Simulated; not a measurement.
The system is AlCu.

```
CELL_PARAMETERS angstrom
0.00000 2.25677 2.25677
2.25677 0.00000 2.25677
2.25677 2.25677 0.00000
ATOMIC_POSITIONS crystal
Al 0.75000 0.75000 0.75000
Cu 0.00000 0.00000 0.00000
```

The cell was built by a generator and needn't be a form met in nature.

Base run:

* Program: an electronic-structure code
* Functional: BLYP
* Potentials or basis: built-in PAW
* Cutoff: 420 eV (not typed: the program's choice for these potentials)
* k mesh: 10 × 10 × 10
* Occupations: fermi-dirac, width 0.05 eV
* Spin: no spin polarisation

Its results: band gap on the k mesh none (metal or under the smearing width); pressure 120.5 GPa.

Question: The run is repeated on the same cell with these changes: functional from BLYP to RPBE. What comes out?

Answer: Band gap on the k mesh none (metal or under the smearing width); pressure 119.0 GPa.

Caveats: the pressure on the cell as given is tens of GPa; the PAW data sets come from PBE, with cores solved anew for the run's functional, which leaves a small shift of forces and pressure.

Wall-clock times with 2 atoms in the input: BLYP band structure, 2.2 s; RPBE band structure, 2.3 s. They ran on 2 threads of Arm Neoverse V2. This isn't a like-for-like benchmark. The hosts were shared, and the program was a development build.
